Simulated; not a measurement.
## BPdRu3: competing structures

The calculation used DFT PBE, scalar-relativistic, plane waves, PAW. All cells share a 420 eV cutoff and Γ-centred k meshes spaced at most about 0.3 Å⁻¹ (about 0.25 or finer for metals, 2π included). Spin is collinear in cells that carry moments; the others ran without spin or lost their moments.

Energies over the elements count from the elements' standard structures at the same level, with no fitted energy shifts.

These are static total energies at zero pressure. The comparison covers the computed candidates alone. Another magnetic order may lie lower.

Invented guesses were relaxed alike, and ends that match in structure, energy and magnetic state were merged. ΔE counts from the first row. Coordination counts Pd or Ru atoms around B (for each partner element, those within 1.25 times its shortest distance or 1.15 times the sum of covalent radii, where it is the nearest in units of that sum or under 1.3; a plus sign parts groups by distance over the sum of covalent radii; the shortest distance is added where it exceeds 1.18 times the sum of covalent radii). The ends were matched against large subsets of the Crystallography Open Database and the Materials Project, so a missing match doesn't prove that a structure is unreported.

```json
{"#": "1", "reached from": "MgTlF3 type (Pm-3m)", "type and space group": "antiperovskite, Pm-3m (No. 221)", "atoms": "5", "Å³/atom": "13.3", "coordination": "B 6", "ΔE (meV/atom)": "0", "gap on mesh (eV)": "0.00", "moments": "none", "in databases": "no match"}
{"#": "2", "reached from": "random cell", "type and space group": "P6/mmm (No. 191)", "atoms": "5", "Å³/atom": "16.2", "coordination": "B 2+6", "ΔE (meV/atom)": "664", "gap on mesh (eV)": "0.00", "moments": "none", "in databases": "no match"}
{"#": "3", "reached from": "TiCdO3 type (Pm-3m)", "type and space group": "antiperovskite, Pm-3m (No. 221)", "atoms": "5", "Å³/atom": "21.0", "coordination": "B 12 from 3.3 Å", "ΔE (meV/atom)": "2598", "gap on mesh (eV)": "0.00", "moments": "opposed, unequal moments (Ru +1.6, B -0.3, Pd +0.5 μB)", "in databases": "no match"}
```

The lowest: Space group Pm-3m (No. 221), cubic, a = 4.054 Å. Around B lie 6 Ru at 2.03 Å; Ru has 2 B at 2.03 Å, 4 Pd at 2.87 Å and 8 Ru at 2.87 Å; Pd has 12 Ru at 2.87 Å. Its energy over the elements is +0.26 eV/atom. A positive value: parting into the elements would lower its energy. An observed structure of this formula, if there is one, may be missing.

```cif
data_structure
_symmetry_space_group_name_H-M 'Pm-3m'
_symmetry_Int_Tables_number 221
_cell_length_a 4.0541
_cell_length_b 4.0541
_cell_length_c 4.0541
_cell_angle_alpha 90.000
_cell_angle_beta 90.000
_cell_angle_gamma 90.000
_cell_volume 66.63
loop_
_atom_site_label
_atom_site_type_symbol
_atom_site_symmetry_multiplicity
_atom_site_Wyckoff_symbol
_atom_site_fract_x
_atom_site_fract_y
_atom_site_fract_z
_atom_site_occupancy
B1 B 1 a 0.00000 0.00000 0.00000 1
Ru1 Ru 3 d 0.50000 0.00000 0.00000 1
Pd1 Pd 1 b 0.50000 0.50000 0.50000 1
```

The second: Space group P6/mmm (No. 191), hexagonal, a = 4.824 Å, c = 4.017 Å. B has 2 Pd at 2.01 Å and 6 Ru at 2.41 Å; Ru is surrounded by 2 B at 2.41 Å and 4 Ru at 2.41 Å; Pd is surrounded by 2 B at 2.01 Å. Counting Pd or Ru atoms around B, the first has B 6 and the second has B 2+6. Cells relaxed within their symmetry can be saddle points.

```
CELL_PARAMETERS angstrom
4.82390 0.00000 0.00000
-2.41195 4.17762 0.00000
0.00000 0.00000 4.01712
ATOMIC_POSITIONS crystal
B 0.00000 0.00000 0.00000
Ru 0.50000 0.00000 0.00000
Ru 0.00000 0.50000 0.00000
Ru 0.50000 0.50000 0.00000
Pd 0.00000 0.00000 0.50000
```

Some candidate types were left out of the draw beforehand, so a known form may be missing.
